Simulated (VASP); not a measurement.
## VASP inputs for CsI (CsCl)

INCAR

```
LSORBIT = .TRUE.
LCHARG = .FALSE.
GGA_COMPAT = .FALSE.
NELM = 120
IBRION = -1
ISIF = 2
ENCUT = 520
LASPH = .TRUE.
LWAVE = .FALSE.
EDIFF = 1E-7
NSW = 0
LREAL = .FALSE.
SIGMA = 0.01
NBANDS = 27
MAGMOM = 0.0 0.0 0.0 0.0 0.0 0.0
GGA = PE
PREC = Accurate
ISMEAR = 0
```

KPOINTS

```
KPOINTS created by Atomic Simulation Environment
0
Gamma
6 6 6
0 0 0
```

KPOINTS_OPT

```
special points
4
Reciprocal
0.0000000000 0.0000000000 0.0000000000 1
0.0000000000 0.5000000000 0.0000000000 1
0.5000000000 0.5000000000 0.0000000000 1
0.5000000000 0.5000000000 0.5000000000 1
```

POSCAR

```
Cs I
 1.0000000000000000
     4.6081396953655354    0.0000000000000000   -0.0000000000000000
     0.0000000000000000    4.6081396953655354   -0.0000000000000000
    -0.0000000000000000   -0.0000000000000000    4.6081396953655354
 Cs  I
   1   1
Cartesian
  0.0000000000000000  0.0000000000000000 -0.0000000000000000
  2.3040698476827677  2.3040698476827677  2.3040698476827677
```

VASP ran with the recommended PBE PAW datasets (16 valence electrons in the cell).

Predict the results.

gap between bands v and c 3.55 eV; least direct gap 3.55 eV.

Band v is the last that the valence electrons fill when counted band by band, and c is the next. Levels in eV from the top of v:

```json
{"point": "Γ", "v−2": "0.00", "v": "0.00", "c": "3.55", "c+2": "3.98"}
{"point": "X", "v−2": "-0.67", "v": "-0.17", "c": "4.97", "c+2": "6.13"}
{"point": "M", "v−2": "-0.86", "v": "-0.10", "c": "4.01", "c+2": "4.68"}
{"point": "R", "v−2": "-1.25", "v": "-1.25", "c": "6.58", "c+2": "6.99"}
```

The VASP run behind this (2 atoms in its input) took 2.1 min of wall time on one MPI rank of Intel Xeon Platinum 8488C. The command was `mpirun -np 1 vasp_ncl`. The host was shared with other jobs, which can slow a run.
